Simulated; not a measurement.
Relaxing an invented NaTa3O3 structure

All numbers below come from DFT PBE, scalar-relativistic, plane waves, PAW. Cutoff 420 eV, Gaussian smearing, Γ-centred meshes. Cell and atoms relax first on a coarse mesh, the cell is then made exact in the group found at 0.06 to 0.08 Å, and last on a converged mesh; the steps can't lower the symmetry of their start. No spin polarisation.

The guess for NaTa3O3 was made by a generator: species swapped into a database cell of LiCu3O3 (Pm-3m, No. 221), with Na on the Li sites and Ta on the Cu sites. Lengths were set from tabulated atomic sizes, so they are only a guess.

```cif
data_structure
_symmetry_space_group_name_H-M 'Pm-3m'
_symmetry_Int_Tables_number 221
_cell_length_a 4.4028
_cell_length_b 4.4028
_cell_length_c 4.4028
_cell_angle_alpha 90.000
_cell_angle_beta 90.000
_cell_angle_gamma 90.000
_cell_volume 85.35
loop_
_atom_site_label
_atom_site_type_symbol
_atom_site_symmetry_multiplicity
_atom_site_Wyckoff_symbol
_atom_site_fract_x
_atom_site_fract_y
_atom_site_fract_z
_atom_site_occupancy
Na1 Na 1 b 0.50000 0.50000 0.50000 1
Ta1 Ta 3 d 0.00000 0.50000 0.00000 1
O1 O 3 c 0.50000 0.00000 0.50000 1
```

The zero of energy is the elements' standard structures at the same level (O₂ as a molecule); no fitted shifts are applied.

Task: Where does the relaxation end?

Result: The symmetry stays Pm-3m (No. 221). The volume per atom shrinks by 2.6 %, from 12.2 to 11.9 Å³. The shortest distance goes from 2.20 Å (Na–O and Ta–O) to 2.18 Å (Na–O and Ta–O). Conventional cell: a = 4.364 Å. Around Na lie 6 O at 2.18 Å and 12 Ta at 3.09 Å; Ta has 4 O at 2.18 Å, 4 Na at 3.09 Å and 8 Ta at 3.09 Å; around O lie 2 Na at 2.18 Å and 4 Ta at 2.18 Å.

```xyz
7
Lattice="4.3636 0.0000 0.0000 0.0000 4.3636 0.0000 0.0000 0.0000 4.3636" Properties=species:S:1:pos:R:3 pbc="T T T"
Na    2.1818    2.1818    2.1818
Ta    0.0000    2.1818    0.0000
Ta    0.0000    0.0000    2.1818
Ta    2.1818    0.0000    0.0000
O     2.1818    0.0000    2.1818
O     2.1818    2.1818    0.0000
O     0.0000    2.1818    2.1818
```

Task: How does it come out in energy, and is it a metal?

Result: The energy over the elements is −1.44 eV/atom. The gap on the 8×8×8 mesh of the 7-atom cell is 0 eV (a metal).

The last run used Gaussian smearing of 0.10 eV. These runs have no spin–orbit coupling, which can matter for Ta. Symmetry constrained the relaxation, so the result can be a saddle point. Another cell of the same search, in Cm, lies 251 meV/atom lower, so this cell isn't the stable form at this level.

Wall time of the runs with 7 atoms in the input, where recorded: PBE single point (2 runs), 3.5 to 3.7 s each; PBE cell relaxation (3 runs), 5.1 s to 1.8 min each. They ran on one thread of Intel Xeon 6975P-C (Granite Rapids). Launch command: `dft run input.yaml --threads 1 --pin off --max-ram 2560MiB --backend cpu --events-out ev --progress --plain --runs-dir out`. This isn't a like-for-like benchmark. The hosts were shared, and the program was a development build.
